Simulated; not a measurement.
## Al started on a Cu site and a Se vacancy, 4.61 Å apart on the ideal sites in chalcopyrite CuGaSe2, 63 atoms, charge 0

All numbers come from an electronic-structure code (PAW, plane waves, no spin–orbit coupling) at the single k point (¼, ¼, ¼) without its symmetry partners. The atoms were relaxed with PBEsol in a fixed cell; other functionals are single points on those atoms unless said otherwise. The valence top and gap of the host come from the perfect supercell at Γ, which can miss a band edge that doesn't fold there, PBEsol gap 0.10 eV, HSE06 gap 1.39 eV, r²SCAN gap 0.57 eV.

Cell: a = 11.140 Å, b = 11.140 Å, c = 11.071 Å, α = 90.00°, β = 90.00°, γ = 90.00°.

Nearest atoms after relaxation, from the placed atom (for vacancies from the middle of the vacant sites): Se at 2.39 Å, Se at 2.45 Å, Se at 2.45 Å, Se at 2.45 Å.

Chemical potentials μ are those of reference phases of the elements at zero temperature by the same functional (the usual solids, diamond for C, grey Sn, and the molecules H2, N2, O2, F2, Cl2, Br2 and S8).

| functional | E(defect) − E(host) − Σ nμ + q·E_VBM (eV) | monopole (eV) | alignment (eV) | formation energy at E_F = VBM (eV) | moment (μB) | wall time, shared host |
| --- | --- | --- | --- | --- | --- | --- |
| PBEsol | 1.97 | 0.00 | 0.00 | 1.97 | 0 (no spin) | 68 s on NVIDIA H100 (relaxation) |
| HSE06 | 2.62 | 0.00 | 0.00 | 2.62 | 0 (no spin) | 81 s on NVIDIA H100 |
| r²SCAN | 2.26 | 0.00 | 0.00 | 2.26 | 0 (no spin) | 11 s on NVIDIA H100 |

HSE06 one-electron levels near the gap (the ten most localised at most), from the host's valence top:

| level (eV) | spin | filling | atoms sharing it | element of the atom with most weight |
| --- | --- | --- | --- | --- |
| 0.31 | both | 2.00 | 15.7 | Ga |

r²SCAN one-electron levels near the gap (the ten most localised at most), from the host's valence top:

```tsv
level (eV)	spin	filling	atoms sharing it	element of the atom with most weight
0.01	both	2.00	17.3	Ga
```

All elements are taken at their own reference at once; growth conditions shift these energies, within the limits that competing phases set.

One k point and a cell of this size can leave errors of several tenths of an eV in such numbers.
